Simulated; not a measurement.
Energy ranking of RbPd₄N₃ structures

These are results of DFT PBE, scalar-relativistic, plane waves, PAW, not measurements. All cells share a 420 eV cutoff and Γ-centred k meshes spaced at most about 0.3 Å⁻¹ (about 0.25 or finer for metals, 2π included). No spin polarisation.

Formation energies are uncorrected and refer to the elements' standard structures at the same level (N₂ as a molecule).

All energies are static (0 K, no zero-point motion). The comparison covers the computed candidates alone. The k mesh leaves some 4 meV/atom of noise in the energy of each metallic cell.

Invented guesses were relaxed alike, and ends that match in structure were merged. ΔE counts from the first row. Coordination counts N atoms around Pd and Rb (those within 1.25 times the shortest such distance or 1.15 times the sum of covalent radii; a plus sign parts nearer from farther groups; the shortest distance is added where it is long for a bond; a slash parts the counts of unlike sites).

```tsv
#	reached from	type and space group	atoms	Å³/atom	coordination	ΔE (meV/atom)	gap on mesh (eV)
1	random cell	Amm2 (No. 38)	8	18.4	Rb 2+4, Pd 2	0	0.00
2	random cell	P4mm (No. 99)	8	23.4	Rb 4+8 from 3.7 Å, Pd 3	8	0.00
3	random cell	Cmmm (No. 65)	8	21.5	Rb 6, Pd 1	15	0.00
4	random cell	Immm (No. 71)	8	19.4	Rb 6, Pd 1	31	0.00
5	Mg4Te3Se type (P-4m2)	P-4m2 (No. 115)	8	18.2	Rb 8+2 from 4.2 Å, Pd 2/2+2	97	0.00
6	random cell	Cmmm (No. 65)	8	18.7	Rb 2+4, Pd 2	113	0.00
```

The lowest: Space group Amm2 (No. 38), orthorhombic, a = 9.291 Å, b = 5.682 Å, c = 5.574 Å. Around Rb lie 2 N at 3.06 Å, 4 Pd at 3.48 Å and 4 N at 3.53 Å; around Pd lie 1 N at 1.86 Å, 1 N at 2.01 Å, 3 Pd at 2.71–2.79 Å, 2 Pd at 2.97 Å, 2 N at 3.27–3.32 Å, 2 N at 3.48–3.50 Å and 1 Rb at 3.48 Å; N on a site of symmetry m is surrounded by 2 Pd at 1.86 Å and 1 Rb at 3.06 Å; around N on a site of symmetry mm2 lie 4 Pd at 2.01 Å. Its energy over the elements is +0.63 eV/atom. It can't be a ground state, since the elements alone are lower. An observed structure of this formula, if there is one, may be missing.

```cif
data_structure
_symmetry_space_group_name_H-M 'P 1'
_symmetry_Int_Tables_number 1
_cell_length_a 9.2908
_cell_length_b 3.9798
_cell_length_c 3.9798
_cell_angle_alpha 91.101
_cell_angle_beta 90.000
_cell_angle_gamma 90.000
_cell_volume 147.13
loop_
_atom_site_label
_atom_site_type_symbol
_atom_site_fract_x
_atom_site_fract_y
_atom_site_fract_z
_atom_site_occupancy
Rb1 Rb 0.50000 0.56571 0.56571 1
Pd1 Pd 0.84014 0.42356 0.90030 1
Pd2 Pd 0.15986 0.90030 0.42356 1
Pd3 Pd 0.84014 0.90030 0.42356 1
Pd4 Pd 0.15986 0.42356 0.90030 1
N1 N 0.71917 0.15696 0.15696 1
N2 N 0.28083 0.15696 0.15696 1
N3 N 0.00000 0.66436 0.66436 1
```

The second: Space group P4mm (No. 99), tetragonal, a = 5.506 Å, c = 6.186 Å. Rb has 4 N at 3.71 Å and 8 Pd at 3.71–3.73 Å; Pd is surrounded by 3 N at 2.05–2.09 Å, 2 Pd at 2.59 Å, 2 Pd at 2.92 Å, 1 Pd at 3.66 Å and 2 Rb at 3.71–3.73 Å; N on a site of symmetry 4mm has 4 Pd at 2.09 Å; N on a site of symmetry 2mm is surrounded by 4 Pd at 2.05 Å, 2 N at 3.20 Å and 2 Rb at 3.71 Å. Counting N atoms around Pd and Rb, the first has Rb 2+4, Pd 2 and the second has Rb 4+8 from 3.7 Å, Pd 3. Cells relaxed within their symmetry can be saddle points. Some candidate types were left out of the draw beforehand, so a known form may be missing.
